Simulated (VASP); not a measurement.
# TiO (Pm-3m) in VASP: further runs, part 2 of 2

VASP 6.6.1.

### 8 Elastic constants, r2SCAN

File POSCAR:

```
TiO
1.0
    2.7083400800      0.0000000000      0.0000000000
    0.0000000000      2.7083400800      0.0000000000
    0.0000000000      0.0000000000      2.7083400800
Ti O
1 1
Direct
    0.0000000000      0.0000000000      0.0000000000
    0.5000000000      0.5000000000      0.5000000000
```

File INCAR.step1:

```
PREC = Accurate
ENCUT = 600
EDIFF = 1E-8
ISMEAR = 0
SIGMA = 0.05
LREAL = F
LASPH = T
NELM = 100
ALGO = Normal
ISIF = 3
LWAVE = F
LCHARG = F
METAGGA = R2SCAN
LMIXTAU = T
IBRION = 2
NSW = 40
EDIFFG = -0.002
```

File INCAR.step2:

```
PREC = Accurate
ENCUT = 600
EDIFF = 1E-8
ISMEAR = 0
SIGMA = 0.05
LREAL = F
LASPH = T
NELM = 100
ALGO = Normal
ISIF = 3
LWAVE = F
LCHARG = F
METAGGA = R2SCAN
LMIXTAU = T
IBRION = 6
NFREE = 2
POTIM = 0.015
NSW = 1
```

File KPOINTS:

```
regular mesh
0
Gamma
  7 7 7
```

Potentials or basis: VASP PAW PBE potentials, release 64 (Ti_sv, O).

Launch:

```bash
$ cat potpaw_PBE.64/Ti_sv/POTCAR potpaw_PBE.64/O/POTCAR > POTCAR
$ cp INCAR.step1 INCAR
$ mpirun -np 1 vasp_std > vasp.out
$ cp CONTCAR POSCAR
$ cp INCAR.step2 INCAR
$ mpirun -np 1 vasp_std > vasp.out
```

OUTCAR:

```text
PREC = Accurate
   ENCUT = 600
   EDIFF = 1E-8
   ISMEAR = 0
   LREAL = F
   LASPH = T
   NELM = 100
   ISIF = 3
   METAGGA = R2SCAN
   IBRION = 6
   NFREE = 2
   POTIM = 0.015
   NSW = 1

 ion  position               nearest neighbor table
   1  0.000  0.000  0.000-   2 2.28   2 2.28   2 2.28   2 2.28   2 2.28   2 2.28   2 2.28   2 2.28

   2  0.500  0.500  0.500-   1 2.28   1 2.28   1 2.28   1 2.28   1 2.28   1 2.28   1 2.28   1 2.28

  LATTYP: Found a simple cubic cell.
 ALAT       =     2.6301781671

  Lattice vectors:

 A1 = (   2.6301781671,   0.0000000000,   0.0000000000)
 A2 = (   0.0000000000,   2.6301781671,   0.0000000000)
 A3 = (   0.0000000000,   0.0000000000,   2.6301781671)

Analysis of symmetry for initial positions (statically):
=====================================================================
 Subroutine PRICEL returns:
 Original cell was already a primitive cell.

 Routine SETGRP: Setting up the symmetry group for a
 simple cubic supercell.

 Subroutine GETGRP returns: Found 48 space group operations
 (whereof 48 operations were pure point group operations)
 out of a pool of 48 trial point group operations.

The static configuration has the point symmetry O_h .

Analysis of symmetry for dynamics (positions and initial velocities):
=====================================================================
 Subroutine PRICEL returns:
 Original cell was already a primitive cell.

 Routine SETGRP: Setting up the symmetry group for a
 simple cubic supercell.

 Subroutine GETGRP returns: Found 48 space group operations
 (whereof 48 operations were pure point group operations)
 out of a pool of 48 trial point group operations.

The dynamic configuration has the point symmetry O_h .

 Subroutine INISYM returns: Found 48 space group operations
 (whereof 48 operations are pure point group operations),
 and found     1 'primitive' translations

----------------------------------------------------------------------------------------

                                     Primitive cell

  volume of cell :      18.1951

  direct lattice vectors                    reciprocal lattice vectors
     2.630178167  0.000000000  0.000000000     0.380202380  0.000000000  0.000000000
     0.000000000  2.630178167  0.000000000     0.000000000  0.380202380  0.000000000
     0.000000000  0.000000000  2.630178167     0.000000000  0.000000000  0.380202380

  length of vectors
     2.630178167  2.630178167  2.630178167     0.380202380  0.380202380  0.380202380

  position of ions in fractional coordinates (direct lattice)
     0.000000000  0.000000000  0.000000000
     0.500000000  0.500000000  0.500000000

  ion indices of the primitive-cell ions
   primitive index   ion index
                 1           1
                 2           2

[... 305 lines left out ...]
  ---------------------------------------------------
  free energy    TOTEN  =       -23.41096702 eV

  energy without entropy =      -23.40742780  energy(sigma->0) =      -23.40919741

 E-fermi :  12.7377     XC(G=0): -14.0553

 val. band max:       12.7347471266   @ k =   0.2857   0.1429   0.0000
 cond. band min:      12.9255043354   @ k =   0.4286   0.4286   0.0000
 fundamental gap:      0.1907572088
 Fermi energy:        12.7377281820

 k-point     1 :       0.0000    0.0000    0.0000
  band No.  band energies     occupation
      1     -47.6334      2.00000
      2     -22.4070      2.00000
      3     -22.4062      2.00000
      4     -22.4062      2.00000
      5     -10.8652      2.00000
      6       7.4492      2.00000
      7       7.4546      2.00000
      8       7.4546      2.00000
      9       9.2824      2.00000
     10       9.2894      2.00000
     11      15.2764      0.00000
     12      15.3207      0.00000
     13      15.3209      0.00000
[... 354 lines left out ...]
  band No.  band energies     occupation
      1     -47.5799      2.00000
      2     -22.6289      2.00000
      3     -22.5683      2.00000
      4     -22.3709      2.00000
      5     -10.4137      2.00000
      6       5.8594      2.00000
      7       6.3466      2.00000
      8       7.2486      2.00000
      9      10.0213      2.00000
     10      10.9958      2.00000
     11      14.9447      0.00000
     12      14.9788      0.00000
     13      15.7131      0.00000

 [... further k-points ...]

------------------------ aborting loop because EDIFF is reached ----------------------------------------

  FORCE on cell =-STRESS in cart. coord.  units (eV):
  Direction    XX          YY          ZZ          XY          YZ          ZX
  --------------------------------------------------------------------------------------
  -------------------------------------------------------------------------------------
  Total        0.0089410      0.0132652      0.0132652      0.0000000      0.0000000     -0.0000000
  in kB        0.7873009      1.1680737      1.1680737      0.0000000      0.0000000     -0.0000000
  external PRESSURE =       1.0411495 kB  Pullay stress =       0.0000000 kB
[... 17 lines left out ...]
  FREE ENERGIE OF THE ION-ELECTRON SYSTEM (eV)
  ---------------------------------------------------
  free  energy   TOTEN  =       -23.4109670240 eV

  energy  without entropy=      -23.4074277972  energy(sigma->0) =      -23.40919741

 INTERNAL STRAIN TENSORS FROM STRAINED CELLS
 ============================================

 INTERNAL STRAIN TENSOR FOR ION    1 for displacements in x,y,z  (eV/Angst):
          X           Y           Z          XY          YZ          ZX
  --------------------------------------------------------------------------------
  x     0.00000     0.00000     0.00000     0.00000     0.00000     0.00000
  y     0.00000     0.00000     0.00000     0.00000     0.00000     0.00000
  z     0.00000     0.00000     0.00000     0.00000     0.00000     0.00000

 INTERNAL STRAIN TENSORS FROM DISPLACED ATOMS
 ============================================

 INTERNAL STRAIN TENSOR FOR ION    1 for displacements in x,y,z  (eV/Angst):
          X           Y           Z          XY          YZ          ZX
  --------------------------------------------------------------------------------
  x     0.00000     0.00000     0.00000     0.00000     0.00000     0.00000
  y     0.00000     0.00000     0.00000     0.00000     0.00000     0.00000
  z     0.00000     0.00000     0.00000     0.00000     0.00000     0.00000

 INTERNAL STRAIN TENSOR FOR ION    2 for displacements in x,y,z  (eV/Angst):
          X           Y           Z          XY          YZ          ZX
  --------------------------------------------------------------------------------
  x     0.00000     0.00000     0.00000     0.00000     0.00000     0.00000
  y     0.00000     0.00000     0.00000     0.00000     0.00000     0.00000
  z     0.00000     0.00000     0.00000     0.00000     0.00000     0.00000

 Eigenvectors and eigenvalues of the dynamical matrix
 ----------------------------------------------------

   1 f  =   10.315827 THz    64.816255 2PiTHz  344.098961 cm-1    42.662815 meV
             X         Y         Z           dx          dy          dz
      0.000000  0.000000  0.000000    -0.500509    0.000000    0.000000
      1.315089  1.315089  1.315089     0.865731   -0.000000    0.000000
[... 21 lines left out ...]
   6 f/i=    0.000469 THz     0.002950 2PiTHz    0.015661 cm-1     0.001942 meV
             X         Y         Z           dx          dy          dz
      0.000000  0.000000  0.000000    -0.865731    0.000000   -0.000000
      1.315089  1.315089  1.315089    -0.500509   -0.000000    0.000000

--------------------------------------------------------------------------------------------------------

 ELASTIC MODULI CONTR FROM IONIC RELAXATION (kBar)
 Direction    XX          YY          ZZ          XY          YZ          ZX
 --------------------------------------------------------------------------------
 XX           0.0000      0.0000      0.0000      0.0000      0.0000      0.0000
 YY           0.0000      0.0000      0.0000      0.0000      0.0000      0.0000
 ZZ           0.0000      0.0000      0.0000      0.0000      0.0000      0.0000
 XY           0.0000      0.0000      0.0000      0.0000      0.0000      0.0000
 YZ           0.0000      0.0000      0.0000      0.0000      0.0000      0.0000
 ZX           0.0000      0.0000      0.0000      0.0000      0.0000      0.0000
 --------------------------------------------------------------------------------

 TOTAL ELASTIC MODULI (kBar)
 Direction    XX          YY          ZZ          XY          YZ          ZX
 --------------------------------------------------------------------------------
 XX        5802.4279    755.5200    755.5200     -0.0000      0.0000     -0.0000
 YY         755.5200   5802.4279    755.5200      0.0000      0.0000      0.0000
 ZZ         755.5200    755.5200   5802.4279     -0.0000      0.0000     -0.0000
 XY          -0.0000      0.0000     -0.0000    522.6597      0.0000      0.0000
 YZ           0.0000      0.0000      0.0000      0.0000    522.6597      0.0000
 ZX          -0.0000      0.0000     -0.0000      0.0000      0.0000    522.6597
 --------------------------------------------------------------------------------
```

Wall time 15 min (1 thread of Intel Xeon Platinum 8375C at 2.90GHz (Ice Lake), shared host); peak memory 0.2 GiB.

Results:

* Relaxed volume: 9.10 Å³/atom
* Relaxed cell: a = 2.630 Å, b = 2.630 Å, c = 2.630 Å, α = 90.00°, β = 90.00°, γ = 90.00°
* Space group after relaxing (to 0.05 Å): Pm-3m (No. 221)
* Elastic constants C11, C12, C44: 580, 76, 52 GPa
* Voigt bulk modulus: 244 GPa
* Highest phonon frequency at Γ, LO-TO splitting left out: 344 cm⁻¹

Step by step:
| step | energy change (eV) | largest force (eV/Å) | pressure (GPa) | volume (Å³) |
| --- | --- | --- | --- | --- |
| 1 | 0.0000 | 0.0000 | -17.81 | 19.87 |
| 2 | -0.0141 | 0.0000 | 22.16 | 16.86 |
| 3 | -0.1005 | 0.0000 | -0.24 | 18.21 |
| 4 | -0.1005 | 0.0000 | 0.20 | 18.18 |
| 5 | -0.1005 | 0.0000 | -0.17 | 18.21 |
| 6 | -0.1005 | 0.0000 | 0.01 | 18.20 |

Final structure:
```cif
data_structure
_symmetry_space_group_name_H-M 'P 1'
_symmetry_Int_Tables_number 1
_cell_length_a 2.6302
_cell_length_b 2.6302
_cell_length_c 2.6302
_cell_angle_alpha 90.000
_cell_angle_beta 90.000
_cell_angle_gamma 90.000
_cell_volume 18.20
loop_
_atom_site_label
_atom_site_type_symbol
_atom_site_fract_x
_atom_site_fract_y
_atom_site_fract_z
_atom_site_occupancy
Ti1 Ti 0.00000 0.00000 0.00000 1
O1 O 0.50000 0.50000 0.50000 1
```

Phonon frequencies in cm⁻¹ (negative: imaginary):
```
              q point        frequencies
(0.000, 0.000, 0.000)  0 0 0 344 344 344
```

Elastic tensor in Voigt notation (GPa, in the Cartesian axes of the cell as first typed):
```
580  76  76   0   0   0
 76 580  76   0   0   0
 76  76 580   0   0   0
  0   0   0  52   0   0
  0   0   0   0  52   0
  0   0   0   0   0  52
```

Clamped-ion elastic tensor (GPa):
```
580  76  76   0   0   0
 76 580  76   0   0   0
 76  76 580   0   0   0
  0   0   0  52   0   0
  0   0   0   0  52   0
  0   0   0   0   0  52
```

Caveat: the PAW data sets were made with another functional, which shifts forces and pressure a little.

### 9 Equation of state, r2SCAN

Potentials or basis: VASP PAW PBE potentials, release 64 (Ti_sv, O).

This step only gathers the single runs of the series.

Results:

```
Equilibrium volume : 9.11 Å³/atom (rough: see the caveat)
Bulk modulus       : 248 GPa (rough)
```

Energy against volume, from the lowest point:
```tsv
volume (Å³/atom)	energy (meV/atom)
9.337	0.00
9.536	10.04
9.734	25.27
9.933	45.13
10.132	69.11
10.330	96.74
10.529	127.59
```

Caveat: the minimum lies near or beyond the end of the volumes run; the PAW data sets were made with another functional, which shifts forces and pressure a little.
